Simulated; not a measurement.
Theory: DFT PBE, scalar-relativistic, plane waves, PAW. Settings: cutoff 420 eV, Γ-centred meshes spaced at most about 0.3 Å⁻¹, and about 0.25 Å⁻¹ or finer for metals (2π included), Gaussian smearing. No spin polarisation.

These are static total energies at zero pressure.

Question: Order these relaxed structures of HfZr4Ge3 by energy, lowest first, with the energy over the lowest of them.
A.

```
CELL_PARAMETERS angstrom
8.07162 0.00000 0.00000
-4.03581 6.99023 0.00000
0.00000 0.00000 5.62188
ATOMIC_POSITIONS crystal
Zr 0.66657 0.58670 0.25000
Zr 0.92014 0.33343 0.25000
Zr 0.41330 0.07986 0.25000
Zr 0.92014 0.58670 0.75000
Zr 0.66657 0.07986 0.75000
Zr 0.41330 0.33343 0.75000
Zr 0.33333 0.66667 0.00000
Zr 0.33333 0.66667 0.50000
Hf 0.00000 0.00000 0.00000
Hf 0.00000 0.00000 0.50000
Ge 0.05526 0.72316 0.25000
Ge 0.66790 0.94474 0.25000
Ge 0.27684 0.33210 0.25000
Ge 0.66790 0.72316 0.75000
Ge 0.27684 0.94474 0.75000
Ge 0.05526 0.33210 0.75000
```

B.

```
CELL_PARAMETERS angstrom
-3.54071 3.54071 6.30022
3.54071 -3.54071 6.30022
3.54071 3.54071 -6.30022
ATOMIC_POSITIONS crystal
Zr 0.48989 0.98989 0.17800
Zr 0.18812 0.68812 0.17800
Zr 0.51011 0.01012 0.82200
Zr 0.81188 0.31189 0.82200
Zr 0.01012 0.18812 0.50000
Zr 0.31189 0.48989 0.50000
Zr 0.98989 0.81188 0.50000
Zr 0.68812 0.51011 0.50000
Hf 0.50000 0.50000 0.00000
Hf 0.00000 0.00000 0.00000
Ge 0.36291 0.13709 0.50000
Ge 0.63709 0.86291 0.50000
Ge 0.86291 0.36291 0.22582
Ge 0.13709 0.63709 0.77418
Ge 0.75000 0.75000 0.00000
Ge 0.25000 0.25000 0.00000
```

Answer: A (0 meV/atom), B (53 meV/atom). Forms: A P-6c2; B I4/mcm. Counting Ge atoms around Hf and Zr (those within 1.25 times the shortest such distance or 1.15 times the sum of covalent radii; a plus sign parts nearer from farther groups; a slash parts the counts of unlike sites): A has Hf 6, Zr 5/6; B has Hf 4+2, Zr 5. Both come from invented guesses.

Spin–orbit coupling, which can matter for Hf, is left out. Cells relaxed within their symmetry can be saddle points. Some types were kept out of the candidates beforehand, so the set may lack a known form.
